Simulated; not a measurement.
# Structure relaxation of InP3

Level of theory: DFT PBE, scalar-relativistic, plane waves, PAW.

InP3 was placed on the Cu3Au (L1_2) structure type (Pm-3m, No. 221), with In in place of Au, P in place of Cu, at a guessed volume.

Input of the last, converged step (default PAW datasets):

```yaml
crystal:
  lattice:
    - [4.1818905235, 0.0, 0.0]
    - [0.0, 4.1818905235, 0.0]
    - [0.0, 0.0, 4.1818905235]
  atoms:
    - { symbol: In, position: [0.0, 0.0, 0.0] }
    - { symbol: P, position: [0.0, 0.5, 0.5] }
    - { symbol: P, position: [0.5, 0.0, 0.5] }
    - { symbol: P, position: [0.5, 0.5, 0.0] }
basis:
  ecutwfc: 420
kpoints:
  mp_grid: { grid: [12, 12, 12] }
hamiltonian:
  xc: pbe
scf:
  occupations: { method: gaussian, width: 0.1 }
output:
  forces: true
  stress: true
  eigenvalues: true
relax:
  adjacent_minimum: "off"
  f_tol: 0.01
  max_steps: 80
  cell: { stress_tol: 0.05 }
```

Launched as:

```bash
dft run input.yaml --threads 1 --pin off --max-ram 2560MiB --backend cpu --events-out ev --progress --plain --runs-dir out
```

The run took 14 s on 1 thread of Intel(R) Xeon(R) 6975P-C (Granite Rapids) (shared host), peak memory 0.43 GiB.

End of the output:

```
SCF converged after 5 iterations
Free energy (F): -7862.152044 eV
Harris-Foulkes:  -7862.152044 eV  (|F-HF|=9.09e-13)
Internal energy: -7862.142791 eV  (E = F + TS)
E sigma→0 (E₀):  -7862.147418 eV
Entropy (-TS):   -0.009252 eV (-2.313 meV/atom)
Fermi energy:    10.204085 eV
--- Per-component energies (eV) ---
  E_band       = 38.847594
  E_kinetic    = 445.142002
  E_local      = -1276.397691  (includes V_loc(G=0)·N_el)
  E_nonlocal   = 469.150557
  E_hartree    = 501.708002
  E_xc         = -396.574120
  E_vxc        = -277.691426  (∫ρ·V_xc dr)
  E_paw        = -5862.134662  (= ΣΔE_a)
  E_vpaw       = -324.771968  (= ΣTr[D̂ρ^β])
  E_aug_tail   = 0.000036  (compensation charges beyond the density's cutoff)
  E_ewald      = -1743.036916
  E_smearing   = -0.009252  (= −TS)
  E_closure    = 0.000000  (closes the sum)
  Σ components = -7862.152044   (vs F -7862.152044, Δ=0.00e0)
--- Forces (eV/Å), atoms counted from 1 ---
  atom   1  In     0.00000000     0.00000000     0.00000000
  atom   2  P      0.00000000     0.00000000     0.00000000
  atom   3  P      0.00000000     0.00000000     0.00000000
  atom   4  P      0.00000000     0.00000000     0.00000000
  max |Σ_I F_I| component: 4.65e-30 eV/Å
--- Stress (GPa, compression-positive) ---
       -0.026514       0.000000       0.000000
        0.000000      -0.026514       0.000000
        0.000000       0.000000      -0.026514
  P = ⅓ Tr σ = -0.0265 GPa (-0.265 kbar)
--- Relaxed structure (3 steps of the walk, 3 accepted, 1 SCFs on fresh bases) ---
  F+E_penalty+E_count = -7862.15204372 eV   max|allowed force component| = 1.467e-30 eV/Å   (the final SCF, on the basis selected at the relaxed cell)
  cell:  # Å, volume = 71.9376 Å³
    - [4.158965, 0.000000, 0.000000]
    - [0.000000, 4.158965, 0.000000]
    - [0.000000, 0.000000, 4.158965]
  atoms:
    - { symbol: In, position: [0.000000, 0.000000, 0.000000] }
    - { symbol: P, position: [0.000000, 0.500000, 0.500000] }
    - { symbol: P, position: [0.5, 0.000000, 0.500000] }
    - { symbol: P, position: [0.5, 0.500000, 0.000000] }
```

Total energies depend on the potentials used, so only differences within one code and one set of settings carry meaning.

The result has space group Pm-3m (No. 221). In is coordinated by 12 P at 2.94 Å; P has 4 In at 2.94 Å and 8 P at 2.94 Å.

Against the elements it lies at 0.68 eV/atom. Energies over the elements count from the elements' standard structures at the same level, with no empirical corrections.

The k mesh leaves about 4 meV/atom of noise in metals.

Symmetry constrained the relaxation, so the result can be a saddle point.